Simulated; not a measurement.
# H started in the second kind of void in perovskite LaGaO3, 41 atoms, charge 0, part 2 of 3

unnamed code, PAW. Earlier steps stand in the parts before.

## 3. HSE06 single point

File in.yaml:

```yaml
crystal:
  lattice:
    - [7.729308, 0.000000, 0.000000]
    - [0.000000, 7.729308, 0.000000]
    - [0.000000, 0.000000, 7.729308]
  atoms:
    - { symbol: La, position: [0.991027, 0.001339, 0.005192] }
    - { symbol: La, position: [0.995043, 0.998538, 0.510591] }
    - { symbol: La, position: [0.010698, 0.501726, 0.994703] }
    - { symbol: La, position: [0.005809, 0.499107, 0.485422] }
    - { symbol: La, position: [0.497687, 0.994814, 0.002921] }
    - { symbol: La, position: [0.487617, 0.014200, 0.490791], spin: 0.143 }
    - { symbol: La, position: [0.502187, 0.493428, 0.992880] }
    - { symbol: La, position: [0.513796, 0.493575, 0.487535], spin: 0.143 }
    - { symbol: Ga, position: [0.247886, 0.250417, 0.245016] }
    - { symbol: Ga, position: [0.248896, 0.250007, 0.747191] }
    - { symbol: Ga, position: [0.250882, 0.750423, 0.249423] }
    - { symbol: Ga, position: [0.244610, 0.750279, 0.750092] }
    - { symbol: Ga, position: [0.752274, 0.249351, 0.245317] }
    - { symbol: Ga, position: [0.749880, 0.248133, 0.747726] }
    - { symbol: Ga, position: [0.750330, 0.750572, 0.249878] }
    - { symbol: Ga, position: [0.756096, 0.749041, 0.751018] }
    - { symbol: O, position: [0.263755, 0.287239, 0.996374] }
    - { symbol: O, position: [0.229953, 0.215725, 0.495805] }
    - { symbol: O, position: [0.261531, 0.710575, 0.998972] }
    - { symbol: O, position: [0.228830, 0.787724, 0.500018], spin: 0.143 }
    - { symbol: O, position: [0.732725, 0.207738, 0.996326] }
    - { symbol: O, position: [0.766708, 0.286636, 0.497110] }
    - { symbol: O, position: [0.741170, 0.791725, 0.000250] }
    - { symbol: O, position: [0.771418, 0.706013, 0.500391], spin: 0.143 }
    - { symbol: O, position: [0.999968, 0.288727, 0.228482] }
    - { symbol: O, position: [0.998954, 0.206626, 0.763556] }
    - { symbol: O, position: [0.999991, 0.712085, 0.232779] }
    - { symbol: O, position: [0.000386, 0.793435, 0.768039] }
    - { symbol: O, position: [0.499715, 0.220206, 0.255889] }
    - { symbol: O, position: [0.499651, 0.289287, 0.730214] }
    - { symbol: O, position: [0.500980, 0.790273, 0.257748], spin: 0.143 }
    - { symbol: O, position: [0.500360, 0.706414, 0.758161], spin: 0.143 }
    - { symbol: O, position: [0.219987, 0.000312, 0.211584] }
    - { symbol: O, position: [0.290861, 0.999638, 0.777725] }
    - { symbol: O, position: [0.283262, 0.500608, 0.284184] }
    - { symbol: O, position: [0.208273, 0.500065, 0.716160] }
    - { symbol: O, position: [0.787632, 0.001296, 0.283727] }
    - { symbol: O, position: [0.711782, 0.996162, 0.705998] }
    - { symbol: O, position: [0.713758, 0.499143, 0.215383] }
    - { symbol: O, position: [0.784560, 0.499355, 0.788632] }
    - { symbol: H, position: [0.502748, 0.753421, 0.596116], spin: 0.143 }
  symmetry: { detect: false }
kpoints:
  mp_grid: { grid: [1, 1, 1], shift: [0.25, 0.25, 0.25] }
hamiltonian:
  xc: hse06
magnetization:
  spin_polarized: true
scf:
  occupations: { method: fermi_dirac, width: 0.01 }
output:
  forces: true
  eigenvalues: true
  populations: true
  eigenstates: { kpoints: [[0.25, 0.25, 0.25]], e_range: [-6.0, 6.0], localisation: true }
```

Launch:

```
> dft run in.yaml --threads 8 --pin off --max-ram 13300MiB --runs-dir r --events-out ev --progress --plain
```

What it wrote:

```text
La: projections on atomic orbitals take those of the free atom [Kr 4d10] 4f0 5s2 5p6 5d1 6s2, of charge +0.00 (hamiltonian.pseudopotentials.projection_atoms); the dataset's partial waves leave at most 1.9e-5 of an orbital's norm unspanned inside its sphere
Pseudopotentials: kind: paw
Functional definition: HSE06
  parameter a = 0.25
  parameter omega = 0.11/bohr
  exchange = pbe_x - a*pbe_x_sr(omega) + a*exact_x_sr(omega)
  correlation = pbe_c
Crystal: 41 atoms, lattice volume = 461.766 Å³
Basis set: ecut = 420 eV, 9045 PW (Γ), exchange–correlation on 108×108×108 points (8 copies of the dense FFT grid, shifted against one another)
Bands: 211, of which v1, the nominal top of the filled ones, is band 169 counted from 1 (168 counted from 0)
Symmetry: 1 space group operations
k-points: 1
Non-local potential: La, projectors of the file, l = 0: 3, l = 1: 2, l = 2: 2, l = 3: 3
Non-local potential: Ga, projectors of the file, l = 0: 2, l = 1: 2, l = 2: 3, l = 3: 1
Non-local potential: O, projectors of the file, l = 0: 2, l = 1: 2, l = 2: 1
Non-local potential: H, projectors of the file, l = 0: 2, l = 1: 1
PAW form: soft (Blöchl's): semilocal exchange-correlation on the pseudo side does not see the compensation charge
PAW frozen core: La, regenerated for the run's functional, and the local potential with it (the file was generated under x = pbe(κ = 0.804, μ = 0.2195149727645171), c = pbe(β = 0.06672455060314922))
PAW frozen core: Ga, regenerated for the run's functional, and the local potential with it (the file was generated under x = pbe(κ = 0.804, μ = 0.2195149727645171), c = pbe(β = 0.06672455060314922))
PAW frozen core: O, regenerated for the run's functional, and the local potential with it (the file was generated under x = pbe(κ = 0.804, μ = 0.2195149727645171), c = pbe(β = 0.06672455060314922))
PAW one-centre angular grid: La, 590 points (default); XC on 64 Gauss nodes
PAW one-centre angular grid: Ga, 590 points (default); XC on 64 Gauss nodes
PAW one-centre angular grid: O, 110 points (default); XC on 96 Gauss nodes
PAW one-centre angular grid: H, 110 points (default); XC on 64 Gauss nodes
Initial density: superposition of atomic densities (chi_scale 0.1, normalization cell, long waves kept (reshape's long-wave potential 0.03 eV rms))
Starting moments: Σ|m| = 1.001 μB on 7 of 41 sites
Initial wavefunctions: pseudopotential atomic-orbital guess
Functional: x = pbe(κ = 0.804, μ = 0.2195149727645171), c = pbe(β = 0.06672455060314922), warm-up for x = pbe(κ = 0.804, μ = 0.2195149727645171) + 0.25 (exact − pbe) at short range (hse, ω = 0.20786987370883472 Å⁻¹), c = pbe(β = 0.06672455060314922); HSE06 as pw.x's `hse` composes it (authors' and Libxc's form: `xc: wpbeh`)
iter 1 solved again at ethr=5.80e-3 eV; its pass at ethr=1.00e-1 eV (dr2=1.95e1 eV) is discarded
SCF iter   1: F=—  HF=-93946.125483 eV  |F-HF|=—  |Δ(HF+E_count)|=         —  Δρ=3.78e-2 (↑3.78e-2 ↓3.71e-2)  dr2=1.95e1  dr2_m=1.10e-1  M=1.000 μB ∫|m|=1.055 μB  β_m=0.30  ethr=5.80e-3  ⟨swp⟩=3.0  Hψ=2030  notcnv=0
preconditioner: auto → none  [insulator: Δε(μ)=0.173 eV  Ē_g=12.189 eV  σ=0.010 eV  W_gap=1.00  n_scr=146 (ndim 8)  ℏωp=31.0 eV  f_vac=0.000  D(μ)=0.03/eV (n_scr^D=0)]
SCF iter   2: F=—  HF=-93942.060508 eV  |F-HF|=—  |Δ(HF+E_count)|=    4.06e0  Δρ=2.39e-2 (↑2.39e-2 ↓2.30e-2)  dr2=4.91e0  dr2_m=1.01e-1  M=1.000 μB ∫|m|=1.088 μB  β_m=0.30  ethr=5.80e-3  ⟨swp⟩=10.5  Hψ=1231  notcnv=0  defer=14
SCF iter   3: F=—  HF=-93941.555442 eV  |F-HF|=—  |Δ(HF+E_count)|=   5.05e-1  Δρ=1.29e-2 (↑1.27e-2 ↓1.29e-2)  dr2=1.14e0  dr2_m=4.62e-2  M=1.000 μB ∫|m|=1.060 μB  β_m=0.30  ethr=1.46e-3  ⟨swp⟩=10.5  Hψ=1380  notcnv=0
SCF iter   4: F=—  HF=-93941.633826 eV  |F-HF|=—  |Δ(HF+E_count)|=   7.84e-2  Δρ=5.82e-3 (↑5.82e-3 ↓5.46e-3)  dr2=1.57e-1  dr2_m=2.75e-2  M=1.000 μB ∫|m|=1.051 μB  β_m=0.30  ethr=3.37e-4  ⟨swp⟩=8.0  Hψ=932  notcnv=0
SCF iter   5: F=—  HF=-93941.697035 eV  |F-HF|=—  |Δ(HF+E_count)|=   6.32e-2  Δρ=2.66e-3 (↑2.66e-3 ↓2.63e-3)  dr2=3.07e-2  dr2_m=1.56e-2  M=1.000 μB ∫|m|=1.048 μB  β_m=0.30  ethr=4.67e-5  ⟨swp⟩=4.0  Hψ=1114  notcnv=0  defer=85
iter 6 solved again at ethr=7.16e-7 eV; its pass at ethr=9.12e-6 eV (dr2=2.41e-3 eV) is discarded
SCF iter   6: F=—  HF=-93941.715136 eV  |F-HF|=—  |Δ(HF+E_count)|=   1.81e-2  Δρ=1.53e-3 (↑1.50e-3 ↓1.53e-3)  dr2=2.50e-3  dr2_m=8.92e-3  M=1.000 μB ∫|m|=1.046 μB  β_m=0.30  ethr=7.16e-7  ⟨swp⟩=4.0  Hψ=2359  notcnv=0  defer=85
SCF iter   7: F=—  HF=-93941.721912 eV  |F-HF|=—  |Δ(HF+E_count)|=   6.78e-3  Δρ=1.14e-3 (↑1.14e-3 ↓1.13e-3)  dr2=7.15e-4  dr2_m=5.17e-3  M=1.000 μB ∫|m|=1.046 μB  β_m=0.30  ethr=7.16e-7  ⟨swp⟩=11.5  Hψ=1419  notcnv=0
Mixer restart at iter 7: flushing history
spin-set hold released at iteration 7 (site moments contracting): the magnetisation degrees of freedom join the quasi-Newton model from the next iteration; the mixer history was flushed
[... 3 lines left out ...]
SCF 1 stopped early in 10 iterations: F = -93941.731471 eV  dr2 = 5.50e-5
Initial density: handed on by an earlier stage of this run
Starting moments: Σ|m| = 1.001 μB on 7 of 41 sites; this step starts from the density that it was given
Initial wavefunctions: those handed on with the density
Functional: x = pbe(κ = 0.804, μ = 0.2195149727645171) + 0.25 (exact − pbe) at short range (hse, ω = 0.20786987370883472 Å⁻¹), c = pbe(β = 0.06672455060314922); HSE06 as pw.x's `hse` composes it (authors' and Libxc's form: `xc: wpbeh`)
Exchange kernel: α = 0.2500, screened, ω = 0.2079 Å⁻¹, Wigner–Seitz truncation, v(0) = 756.4176 eV·Å³, q-mesh 1×1×1, nearest image of the exchange supercell L = 7.73 Å, pair-density grid 40×40×40, without the augmentation charges, whose exchange is taken in its separable form (sized by the pseudopotential files, 54×54×54 at the most)
Frozen-core exchange: fock
[... 1 line left out ...]
preconditioner: auto → none  [insulator: Δε(μ)=2.323 eV  Ē_g=18.008 eV  σ=0.010 eV  W_gap=1.00  n_scr=146 (ndim 8)  ℏωp=31.0 eV  f_vac=0.000  D(μ)=0.00/eV (n_scr^D=0)]
[... 5 lines left out ...]
hybrid outer 1: dexx = +2.798e-1 eV, tail = 1.06e-3 eV
[... 1 line left out ...]
preconditioner: auto → none  [insulator: Δε(μ)=2.436 eV  Ē_g=17.351 eV  σ=0.010 eV  W_gap=1.00  n_scr=146 (ndim 8)  ℏωp=31.0 eV  f_vac=0.000  D(μ)=0.00/eV (n_scr^D=0)]
[... 2 lines left out ...]
SCF iter   4: F=—  HF=-93980.062746 eV  |F-HF|=—  |Δ(HF+E_count)|=   5.33e-6  Δρ=9.82e-6 (↑9.82e-6 ↓8.49e-6)  dr2=6.74e-7  dr2_m=4.16e-8  M=1.000 μB ∫|m|=1.074 μB  β_m=0.53  ethr=4.22e-9  ⟨swp⟩=4.0  Hψ=987  notcnv=0  defer=26
SCF iter   5: F=—  HF=-93980.062746 eV  |F-HF|=—  |Δ(HF+E_count)|=   1.85e-7  Δρ=4.85e-6 (↑4.85e-6 ↓4.72e-6)  dr2=4.11e-7  dr2_m=1.20e-8  M=1.000 μB ∫|m|=1.074 μB  β_m=0.55  ethr=1.88e-10  ⟨swp⟩=7.0  Hψ=1513  notcnv=0
SCF iter   6: F=—  HF=-93980.062746 eV  |F-HF|=—  |Δ(HF+E_count)|=   8.67e-8  Δρ=1.32e-6 (↑1.32e-6 ↓1.17e-6)  dr2=2.29e-8  dr2_m=2.50e-9  M=1.000 μB ∫|m|=1.074 μB  β_m=0.55  ethr=1.21e-10  ⟨swp⟩=8.0  Hψ=1294  notcnv=0
SCF iter   7: F=—  HF=-93980.062746 eV  |F-HF|=—  |Δ(HF+E_count)|=   1.25e-9  Δρ=6.16e-7 (↑6.16e-7 ↓4.90e-7)  dr2=1.94e-9  dr2_m=6.28e-10  M=1.000 μB ∫|m|=1.074 μB  β_m=0.61  ethr=6.67e-12  ⟨swp⟩=8.0  Hψ=1483  notcnv=0
SCF iter   8: F=—  HF=-93980.062746 eV  |F-HF|=—  |Δ(HF+E_count)|=  4.51e-10  Δρ=2.71e-7 (↑1.83e-7 ↓2.71e-7)  dr2=2.15e-10  dr2_m=1.73e-10  M=1.000 μB ∫|m|=1.074 μB  β_m=0.64  ethr=2.28e-12 (applied; sched 1.00e-12)  ⟨swp⟩=8.5  Hψ=953  notcnv=0
SCF iter   9: F=-93980.062746 eV  HF=-93980.062746 eV  |F-HF|=1.16e-10  |Δ(HF+E_count)|=  4.37e-11  Δρ=1.27e-7 (↑1.27e-7 ↓1.14e-7)  dr2=1.51e-10  dr2_m=2.30e-11  M=1.000 μB ∫|m|=1.074 μB  ethr=2.23e-12 (applied; sched 1.00e-12)  ⟨swp⟩=9.0  Hψ=936  notcnv=0
SCF 3 converged in 9 iterations: F = -93980.062746 eV  dr2 = 1.51e-10
  Residual-converged pass: ⟨swp⟩=3.0  Hψ=1053  notcnv=0  max |occ|·‖R‖ = 1.8e-7 eV (tolerance 2.7e-7 eV)  dr2=2.11e-10  dr2_m=2.90e-11  dr2_onsite=1.49e-11  max |Δocc| = 0.0e0
[... from here the SCF cycle lines were not kept, up to the last twenty ...]
hybrid outer 2: dexx = +2.939e-5 eV, tail = 3.93e-7 eV, Δε = 7.07e-3 eV (about 1.76e-4 eV left of the loop's levels), ΔF = 6.13e-3 eV/Å (tail 1.15e-3)
SCF iter   1: F=—  HF=-93980.062741 eV  |F-HF|=—  |Δ(HF+E_count)|=         —  Δρ=1.20e-6 (↑1.20e-6 ↓1.13e-6)  dr2=2.74e-8  dr2_m=1.51e-10  M=1.000 μB ∫|m|=1.074 μB  β_m=0.30  ethr=5.83e-10  ⟨swp⟩=12.0  Hψ=1536  notcnv=0
preconditioner: auto → none  [insulator: Δε(μ)=2.437 eV  Ē_g=17.354 eV  σ=0.010 eV  W_gap=1.00  n_scr=146 (ndim 8)  ℏωp=31.0 eV  f_vac=0.000  D(μ)=0.00/eV (n_scr^D=0)]
SCF iter   2: F=—  HF=-93980.062741 eV  |F-HF|=—  |Δ(HF+E_count)|=   9.74e-9  Δρ=8.05e-7 (↑8.05e-7 ↓7.52e-7)  dr2=9.55e-9  dr2_m=1.25e-10  M=1.000 μB ∫|m|=1.074 μB  β_m=0.44  ethr=7.47e-12  ⟨swp⟩=11.0  Hψ=1337  notcnv=0
SCF iter   3: F=—  HF=-93980.062741 eV  |F-HF|=—  |Δ(HF+E_count)|=   1.35e-9  Δρ=5.64e-7 (↑5.52e-7 ↓5.64e-7)  dr2=3.73e-9  dr2_m=3.52e-11  M=1.000 μB ∫|m|=1.074 μB  β_m=0.48  ethr=3.29e-12 (applied; sched 2.82e-12)  ⟨swp⟩=9.0  Hψ=1388  notcnv=0
SCF iter   4: F=-93980.062741 eV  HF=-93980.062741 eV  |F-HF|=4.37e-11  |Δ(HF+E_count)|=   1.43e-9  Δρ=1.51e-7 (↑1.49e-7 ↓1.51e-7)  dr2=1.35e-10  dr2_m=1.84e-11  M=1.000 μB ∫|m|=1.074 μB  ethr=2.69e-12 (applied; sched 1.07e-12)  ⟨swp⟩=7.5  Hψ=1061  notcnv=0  defer=17
SCF 4 converged in 4 iterations: F = -93980.062741 eV  dr2 = 1.35e-10
  Residual-converged pass: ⟨swp⟩=3.0  Hψ=1013  notcnv=0  max |occ|·‖R‖ = 2.0e-7 eV (tolerance 2.7e-7 eV)  dr2=1.32e-10  dr2_m=1.82e-11  dr2_onsite=3.02e-11  max |Δocc| = 0.0e0
hybrid outer 3: dexx = +1.457e-8 eV, tail = 6.37e-10 eV, Δε = 1.02e-4 eV (about 4.86e-6 eV left of the loop's levels), ΔF = 1.40e-4 eV/Å (tail 4.77e-5)
NSCF: frozen V_eff on 1 k-points
this state was not tested for a lower state beside it, because the functional holds exact exchange (a hybrid, or Hartree-Fock), whose exchange loop this test does not read (fock_operator); the stability check (scf.self_checks: high) cannot read this state: a pseudopotential is PAW: the check reads norm-conserving sets alone
hybrid SCF converged: 3 outer / 20 inner (+10 warm-up), last move |dexx| = 1.46e-8 eV, tail = 6.37e-10 eV
Magnetization: 1.0000 μB (169.0000 up, 168.0000 down)
Absolute magnetization: 1.0763 μB (∫|ρ↑−ρ↓|, with the PAW one-centre terms)
Spin contamination: 0.0027 ħ² per cell (⟨S²⟩ above its minimum at these occupations)
Per-site moments (μB) at R_I (Å): [(0.00050919327653265, 0.9828228955458753), (0.0022674560254181317, 0.9800926941632073), (0.0005356569710211655, 0.9754926563559215), (0.0025158373501931, 0.9787351484515189), (0.0018833515010806738, 0.9749935236756998), (0.047111298769558385, 0.8980030063061345), (0.015174382809985525, 0.9790981917122625), (0.03137209502099481, 0.8985905888244078), (9.46784203562 [...]
Free energy (F): -93980.062741 eV
Harris-Foulkes:  -93980.062741 eV  (|F-HF|=4.37e-11)
Internal energy: -93980.062741 eV  (E = F + TS)
E sigma→0 (E₀):  -93980.062741 eV
Fermi energy:    14.722793 eV
--- Per-component energies (eV) ---
  E_band       = -24.962680
  E_kinetic    = 6765.088296
  E_local      = -23411.839007  (includes V_loc(G=0)·N_el)
  E_nonlocal   = 5370.655086
  E_hartree    = 10375.602973
  E_xc         = -2786.558413
  E_vxc        = -3147.633987  (∫ρ·V_xc dr)
  E_exx        = -1040.197045  (= α·E_x^exact, valence–valence)
  E_paw        = -62819.100202  (= ΣΔE_a)
  E_vpaw       = -4272.102092  (= ΣTr[D̂ρ^β])
  E_aug_tail   = 0.056851  (compensation charges beyond the density's cutoff)
  E_ewald      = -26432.668928
  E_core_change = -1.102367  (= ΣΔE_core)
  E_smearing   = -0.000000  (= −TS)
  E_closure    = 0.000014  (closes the sum)
  Σ components = -93980.062741   (vs F -93980.062741, Δ=0.00e0)
--- Forces (eV/Å), atoms counted from 1 ---
  atom   1  La    -0.01362546    -0.01478734     0.00603242
  atom   2  La    -0.00681591    -0.03262182     0.00123853
  atom   3  La     0.00096819     0.01237196    -0.00239578
  atom   4  La     0.00730172     0.03652750     0.00103210
  atom   5  La    -0.00726143    -0.02727205     0.00144213
  atom   6  La    -0.00313011    -0.11473973     0.06826011
  atom   7  La     0.00975269     0.03982637    -0.00268729
  atom   8  La     0.00889186     0.08704972     0.03225965
  atom   9  Ga    -0.00105259     0.00337084    -0.01523031
  atom  10  Ga    -0.00773631    -0.00416165     0.01284960
  atom  11  Ga    -0.00328583     0.00278331     0.01331313
  atom  12  Ga     0.03739232     0.00495504    -0.02078194
  atom  13  Ga    -0.00283399     0.00191359    -0.00639761
  atom  14  Ga     0.00611871    -0.00115592     0.00442888
  atom  15  Ga     0.00524862     0.00444590     0.00331249
  atom  16  Ga    -0.04127650     0.00782268    -0.01941181
  atom  17  O     -0.01180800    -0.03847061    -0.01986027
  atom  18  O      0.03250685     0.04145825     0.00558490
  atom  19  O     -0.02206598     0.03947616     0.00261746
  atom  20  O     -0.08701675    -0.01749880    -0.02352098
  atom  21  O      0.02114496     0.04640769    -0.00344619
  atom  22  O     -0.02190393    -0.03028031    -0.00134872
  atom  23  O      0.01072801    -0.03747415    -0.00478981
  atom  24  O      0.07938716    -0.00351345    -0.01742911
  atom  25  O      0.00182140    -0.05039572     0.00882987
  atom  26  O     -0.00671486     0.05070946    -0.01384162
  atom  27  O      0.01549245     0.03702490     0.00618485
  atom  28  O     -0.01276531    -0.06003751    -0.02404090
  atom  29  O     -0.00495400     0.02837676    -0.00570525
  atom  30  O     -0.00230684    -0.02419152    -0.00814784
  atom  31  O     -0.00322846    -0.03738610    -0.04945230
  atom  32  O      0.00651881    -0.09573102     0.16582762
  atom  33  O      0.02293860     0.02822677     0.01751189
  atom  34  O     -0.02185831     0.00218648    -0.02552319
  atom  35  O     -0.02351012    -0.00767522    -0.00475641
  atom  36  O      0.01828568     0.00096603     0.02806082
  atom  37  O     -0.01787552     0.01629755    -0.04125528
  atom  38  O      0.04351238     0.02027813     0.03975466
  atom  39  O      0.01331678     0.00114793     0.02605141
  atom  40  O     -0.01782314    -0.01104420    -0.01077487
  atom  41  H     -0.00047914     0.09481618    -0.12379652
  max |Σ_I F_I| component: 2.08e-6 eV/Å
--- Band table (eV) ---
  k-point 0 ↑: bands = [... 156 lower levels ..., "9.8081", "9.8304", "9.9081", "9.9503", "10.0049", "10.0122", "10.1472", "10.2603", "10.2994", "10.3238", "10.3520", "10.3909", "13.5044", "16.9371", "17.1481", "17.4874", "17.7962", "17.8857", "17.9173", "18.0289", "18.0707", "18.0864", "18.1211", "18.1290", ... 31 higher levels ...]
  k-point 0 ↓: bands = [... 156 lower levels ..., "9.8201", "9.8421", "9.9186", "9.9609", "10.0137", "10.0270", "10.1635", "10.2776", "10.3203", "10.3379", "10.3635", "10.4078", "15.9412", "16.9763", "17.3060", "17.5063", "17.8841", "17.9147", "17.9617", "18.0688", "18.0897", "18.1045", "18.1378", "18.1487", ... 31 higher levels ...]
--- Löwdin populations: 41 sites ---
  site symbol       q [e]    m [muB]
     0     La      9.7892     0.0022
     1     La      9.7901     0.0088
     2     La      9.7952     0.0020
     3     La      9.7941     0.0091
     4     La      9.7880     0.0068
     5     La      9.9032     0.1933
     6     La      9.8019     0.0487
     7     La      9.8587     0.1346
     8     Ga     12.0473     0.0008
     9     Ga     12.0455     0.0000
    10     Ga     12.0446    -0.0005
    11     Ga     12.0355    -0.0040
    12     Ga     12.0469     0.0004
    13     Ga     12.0461     0.0001
    14     Ga     12.0426    -0.0009
    15     Ga     12.0358    -0.0028
    16      O      6.6756     0.0017
    17      O      6.6744     0.0013
    18      O      6.6813     0.0018
    19      O      6.6779     0.0179
    20      O      6.6758     0.0011
    21      O      6.6740     0.0008
    22      O      6.6760     0.0015
    23      O      6.6691     0.0176
    24      O      6.6744     0.0004
    25      O      6.6752     0.0003
    26      O      6.6770     0.0004
    27      O      6.6699     0.0000
    28      O      6.6681     0.0069
    29      O      6.6770     0.0032
    30      O      6.6756     0.0085
    31      O      6.6214     0.2353
    32      O      6.6735    -0.0001
    33      O      6.6728    -0.0004
    34      O      6.6682     0.0016
    35      O      6.6736    -0.0004
    36      O      6.6698     0.0005
    37      O      6.6774    -0.0007
    38      O      6.6659     0.0014
    39      O      6.6751    -0.0006
    40      H      0.8604     0.2858
  spilling = 0.003429 (of n_electrons = 337.000000)
```

Wall time 5.5 min (8 threads of Arm Neoverse-V1, shared host); peak memory 2.4 GiB.

At the single k point (¼, ¼, ¼) the filled levels end at 13.504 eV and the empty ones begin at 15.941 eV, a spacing of 2.44 eV.

The states next to the gap (eigenstates.tsv), from the top filled level:

| level (eV) | spin | filling | atoms sharing it | main element | its share | largest atom |
| --- | --- | --- | --- | --- | --- | --- |
| 0.00 | up | 1.00 | 4.7 | O | 0.41 | H41 (0.38) |
| 2.44 | down | 0.00 | 7.3 | O | 0.36 | H41 (0.30) |

On these atoms HSE06 leaves forces up to 0.19 eV/Å (on O32), as they were relaxed at another level of theory (and may have been on other k points).

Where the spin sits (Löwdin, μB): H41 +0.29, O32 +0.24, La6 +0.19, La8 +0.13, La7 +0.05.

(Part 2 of 3 ends here.)
